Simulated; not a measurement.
# NbH₂, settings compared

The command:

```bash
dft run input.yaml --threads 1 --pin off --max-ram 2560MiB --backend cpu --events-out ev --progress --plain --runs-dir out
```

Input:

```yaml
crystal:
  lattice:
    - [-2.334325, 4.635901, 2.358458]
    - [2.272719, 0.016287, 2.264277]
    - [2.309484, 2.315769, -0.020478]
  atoms:
    - { symbol: Nb, position: [0.997238, 0.99721, 0.981048] }
    - { symbol: Nb, position: [0.516244, 0.56391, 0.979449] }
    - { symbol: H, position: [0.12228, 0.324833, 0.258695] }
    - { symbol: H, position: [0.625598, 0.886444, 0.239129] }
    - { symbol: H, position: [0.379683, 0.193235, 0.758047] }
    - { symbol: H, position: [0.870641, 0.657889, 0.750408] }
kpoints:
  mp_grid: { grid: [4, 7, 7], shift: [0.0, 0.0, 0.5] }
magnetization:
  spin_polarized: true
scf:
  occupations: { method: fermi_dirac, width: 0.0171 }
hamiltonian:
  pseudopotentials: { kind: paw }
  xc: r2scan
basis:
  ecutwfc: 500
output:
  forces: true
  stress: true
  eigenvalues: true
```

Origin of the cell: a strained cell with displaced atoms, so it need not be a known compound.

Output of this run (shortened):

```
SCF iter   1: F=—  HF=-9194.882172 eV  Δρ=5.59e-2  dr2=7.28e0  dr2_τ=5.59e-2  dr2_m=0.00e0  M=0.000 μB ∫|m|=0.000 μB
SCF iter   2: F=—  HF=-9193.601827 eV  Δρ=4.04e-2  dr2=3.78e0  dr2_τ=1.17e-2  dr2_m=0.00e0  M=0.000 μB ∫|m|=0.000 μB  defer=297
SCF iter   3: F=—  HF=-9189.921481 eV  Δρ=5.06e-2  dr2=7.06e-2  dr2_τ=1.32e-1  dr2_m=9.93e-1  M=3.258 μB ∫|m|=3.258 μB  defer=297
SCF iter   4: F=—  HF=-9191.765703 eV  Δρ=2.61e-2  dr2=3.74e-2  dr2_τ=3.98e-2  dr2_m=2.60e-1  M=1.488 μB ∫|m|=1.580 μB  defer=508
SCF iter   5: F=—  HF=-9192.049088 eV  Δρ=1.60e-2  dr2=7.99e-3  dr2_τ=3.52e-3  dr2_m=1.10e-1  M=1.001 μB ∫|m|=1.115 μB  defer=549
[… 3 lines left out …]
SCF iter   9: F=—  HF=-9192.302654 eV  Δρ=4.58e-4  dr2=3.01e-5  dr2_τ=5.15e-6  dr2_m=8.57e-5  M=0.077 μB ∫|m|=0.088 μB  defer=623
SCF iter  10: F=—  HF=-9192.303475 eV  Δρ=1.07e-4  dr2=1.19e-5  dr2_τ=1.82e-7  dr2_m=0.00e0  M=0.000 μB ∫|m|=0.000 μB  defer=309
SCF iter  11: F=—  HF=-9192.303482 eV  Δρ=4.00e-5  dr2=4.07e-6  dr2_τ=8.49e-8  dr2_m=0.00e0  M=0.000 μB ∫|m|=0.000 μB  defer=309
SCF iter  12: F=—  HF=-9192.303483 eV  Δρ=3.09e-5  dr2=5.14e-6  dr2_τ=1.14e-7  dr2_m=0.00e0  M=0.000 μB ∫|m|=0.000 μB  defer=309
SCF iter  13: F=-9192.303483 eV  HF=-9192.303483 eV  Δρ=5.27e-6  dr2=5.82e-8  dr2_τ=8.84e-10  dr2_m=0.00e0  M=0.000 μB ∫|m|=0.000 μB
SCF 1 converged in 13 iterations: F = -9192.303483 eV  dr2 = 5.82e-8
SCF converged after 13 iterations
Magnetization: 0.0000 μB (15.0000 up, 15.0000 down)
Absolute magnetization: 0.0000 μB (∫|ρ↑−ρ↓|)
Spin contamination: 0.0000 ħ² per cell (⟨S²⟩ above its minimum at these occupations)
Per-site moments (μB) at R_I (Å): [(0.0, 0.762174), (0.0, 0.756923), (0.0, 0.800565), (0.0, 0.756923), (0.0, 0.797335), (0.0, 0.762174)]
Free energy (F): -9192.303483 eV
Harris-Foulkes:  -9192.303483 eV  (|F-HF|=6.36e-8)
Internal energy: -9192.301341 eV  (E = F + TS)
E sigma→0 (E₀):  -9192.302412 eV
Entropy (-TS):   -0.002143 eV (-0.357 meV/atom)
Fermi energy:    14.635039 eV
--- Per-component energies (eV) ---
  E_band       = -248.168239
  E_kinetic    = 843.052478
  E_local      = -1656.753516  (includes V_loc(G=0)·N_el)
  E_nonlocal   = 244.445993
  E_hartree    = 516.317590
  E_xc         = -376.535292
  E_vxc        = -525.190823  (∫ρ·V_xc dr)
  E_paw        = -6182.351267  (= ΣΔE_a)
  E_vpaw       = -218.372411  (= ΣTr[D̂ρ^β])
  E_aug_tail   = -0.001740  (compensation charges beyond the density's cutoff)
  E_vtau       = 32.019108  (kinetic-family band-sum trace: ∫τ·v_τ [+ j·A + Jᵃ·Aᵃ] dr)
  E_ewald      = -2580.090725
  E_core_change = -0.384861  (= ΣΔE_core)
  E_smearing   = -0.002143  (= −TS)
[… 4 lines left out …]
  atom   2  Nb    -0.190150    -0.499896    -1.006904
  atom   3  H      0.303761     0.011397     0.659119
  atom   4  H      0.527951     0.482771     0.600888
  atom   5  H     -0.517981    -0.375436    -0.339553
  atom   6  H     -0.679996    -0.251490    -0.339447
  max |Σ_I F_I| component: 1.98e-5 eV/Å
--- Stress (GPa, compression-positive) ---
       -5.441044       4.333285       4.146722
        4.333286      -5.108734       4.678817
        4.146723       4.678818      -4.717252
  P = ⅓ Tr σ = -5.0890 GPa (-50.890 kbar)
```

The same input was run again with these changes:

1. `kpoints.mp_grid.grid` [4, 7, 7] → [3, 6, 6]
2. `magnetization` { spin_polarized: true } → { spin_polarized: true } (starts: random); `scf.n_extra_bands` default → 2; `basis.ecutwfc` 500 → "700 eV"; typed moments: Nb1 4, Nb2 1, H3 -1, H4 0.5, H5 2, H6 -0.5
3. `kpoints.mp_grid.grid` [4, 7, 7] → [6, 10, 10]; `scf.algorithm` default → density_mixing
4. `scf.max_iter` default → 3

```json
{"run": "base", "end": "converged", "SCF iterations": "13", "P (GPa)": "-5.09", "max force component (eV/Å)": "1.007", "moment (μB)": "0.00", "ΔE(σ→0) (meV/atom)": "0"}
{"run": "1", "end": "converged", "SCF iterations": "16", "P (GPa)": "-4.92", "max force component (eV/Å)": "0.954", "moment (μB)": "0.25", "ΔE(σ→0) (meV/atom)": "4.21"}
{"run": "2", "end": "input refused", "SCF iterations": "0", "P (GPa)": "–", "max force component (eV/Å)": "–", "moment (μB)": "–", "ΔE(σ→0) (meV/atom)": "–"}
{"run": "3", "end": "converged", "SCF iterations": "13", "P (GPa)": "-5.12", "max force component (eV/Å)": "1.024", "moment (μB)": "0.00", "ΔE(σ→0) (meV/atom)": "-0.64"}
{"run": "4", "end": "SCF not converged", "SCF iterations": "3", "P (GPa)": "–", "max force component (eV/Å)": "–", "moment (μB)": "–", "ΔE(σ→0) (meV/atom)": "–"}
```

Energies are compared only where functional, datasets, charge and starting cell are the same.

Not properties of the system: run 1 (too coarse or loose: `kpoints.mp_grid.grid` = [3, 6, 6]).

Caveats of the base run: no moments, though an odd count or open d shells may carry them; spin is on but no moment was typed; the k mesh is coarse if the cell is a metal.

The base run took 28 s on 1 thread of Intel(R) Xeon(R) 6975P-C (Granite Rapids) (shared host), peak memory 0.66 GiB, from the program's own first density.
